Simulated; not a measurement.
The calculation used DFT PBE, scalar-relativistic, plane waves, PAW. Settings: cutoff 420 eV, Γ-centred meshes spaced at most about 0.3 Å⁻¹, and about 0.25 Å⁻¹ or finer for metals (2π included), Gaussian smearing. No spin polarisation.

These are static total energies at zero pressure.

Two forms of AlGa3N2 were relaxed alike.

A. Space group P3m1 (No. 156), trigonal, a = 3.220 Å, c = 9.357 Å. Al has 4 N at 1.89–1.95 Å; Ga on its first site is surrounded by 3 N at 1.99 Å and 1 Ga at 2.50 Å; Ga on its second site is surrounded by 1 N at 1.97 Å and 3 Ga at 2.53 Å; Ga on its third site has 4 Ga at 2.50–2.53 Å; around N on its first site lie 1 Al at 1.89 Å and 3 Ga at 1.99 Å; 1 more site not described.

B. Space group Pm (No. 6), monoclinic, a = 4.816 Å, b = 3.214 Å, c = 5.839 Å, β = 90.1°. Al is surrounded by 1 N at 1.92 Å and 1 Ga at 2.59 Å; Ga on its first site is surrounded by 3 N at 1.91–1.95 Å and 1 Ga at 2.62 Å; Ga on its second site has 3 N at 1.96 Å and 1 Al at 2.59 Å; Ga on its third site has 1 N at 2.03 Å and 1 Ga at 2.62 Å; N on its first site is surrounded by 1 Al at 1.92 Å and 3 Ga at 1.95–1.96 Å; 1 more site not described.

Question: Which form is favoured at zero pressure, and by what margin per atom?

Answer: A is lower, by 0.39 eV/atom. A has space group P3m1 (No. 156), 14.0 Å³/atom and no gap on its mesh; B has space group Pm (No. 6), 15.1 Å³/atom and no gap. Counting N atoms around Al and Ga (those within 1.25 times the shortest such distance or 1.15 times the sum of covalent radii; a plus sign parts nearer from farther groups; the shortest distance is added where it is long for a bond; a slash parts the counts of unlike sites), A has Al 4, Ga 1/3/3+3 from 3.7 Å and B has Al 1, Ga 1/3. The denser one is the lower, and pressure would at first widen the difference. Both come from invented guesses.

Cells relaxed within their symmetry can be saddle points.
